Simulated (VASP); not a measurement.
Write the native input for VASP 6.6.1 that does the following.

```
Task                   : relaxation of cell and atoms
Functional             : PBE
Potentials or basis    : VASP PAW PBE potentials, release 64 (Pd)
Cutoff                 : 520 eV
k mesh                 : 19 × 19 × 4
Occupations            : methfessel-paxton, width 0.1 eV
Spin                   : no spin polarisation
Dipole correction      : no
Further INCAR settings : ALGO = Normal; EDIFF = 1e-06; IBRION = 2; EDIFFG = -0.01; NSW = 90; ISIF = 3
```

The structure of Pd (an interface model) lies in POSCAR:

```
Pd
1.0
    2.7849541900      0.0000000000      0.0000000000
   -1.3924771500      2.4118411400      0.0000000000
    0.0000000000      0.0000000000     25.0129619200
Pd
11
Direct
    0.0000000000      0.0000000000      0.0000000000
    0.3333330000      0.6666670000      0.0909090900
    0.6666670000      0.3333330000      0.1818181700
    0.0000000000      0.0000000000      0.2727272600
    0.3333330000      0.6666670000      0.3636363500
    0.6666670000      0.3333330000      0.4545454400
    0.0000000000      0.0000000000      0.5454545200
    0.3333330000      0.6666670000      0.6363636100
    0.6666670000      0.3333330000      0.7272727000
    0.0000000000      0.0000000000      0.8181817800
    0.3333330000      0.6666670000      0.9090908700
```

The cell was built by a generator and needn't be a form met in nature.

The input as run:

INCAR

```
  PREC = Accurate
  ENCUT = 520
  EDIFF = 1E-6
  ISMEAR = 1
  SIGMA = 0.1
  LREAL = F
  LASPH = T
  NELM = 120
  ALGO = Normal
  ISIF = 3
  LWAVE = F
  LCHARG = F
  GGA = PE
  IBRION = 2
  NSW = 90
  EDIFFG = -0.01
  LATTICE_CONSTRAINTS = .FALSE. .FALSE. .TRUE.
  KPAR = 8
```

KPOINTS

```
Automatic mesh
0
Gamma
  19 19 4
```

Potentials or basis: VASP PAW PBE potentials, release 64 (Pd).

Command:

```console
$ cat potpaw_PBE.64/Pd/POTCAR > POTCAR
$ mpirun -np 8 vasp_std > vasp.out
```

Results of the run:

```json
{
 "Relaxed volume": "15.31 Å³/atom",
 "Relaxed cell": "a = 2.785 Å, b = 2.785 Å, c = 25.080 Å, α = 90.00°, β = 90.00°, γ = 120.00°",
 "Space group after relaxing (to 0.05 Å)": "P-3m1 (No. 164)",
 "Energy gained by relaxing": "0.3 meV/atom",
 "Ionic steps": "11",
 "Pressure after relaxing": "-0.1 GPa",
 "Largest force after relaxing": "0.009 eV/Å",
 "Band gap on the k mesh": "none (metal or under the smearing width)"
}
```

It took 31 min on 8 MPI ranks on AMD EPYC 9R45 96-Core Processor (Zen 5), with other jobs on the host, peak memory 1.2 GiB a rank.
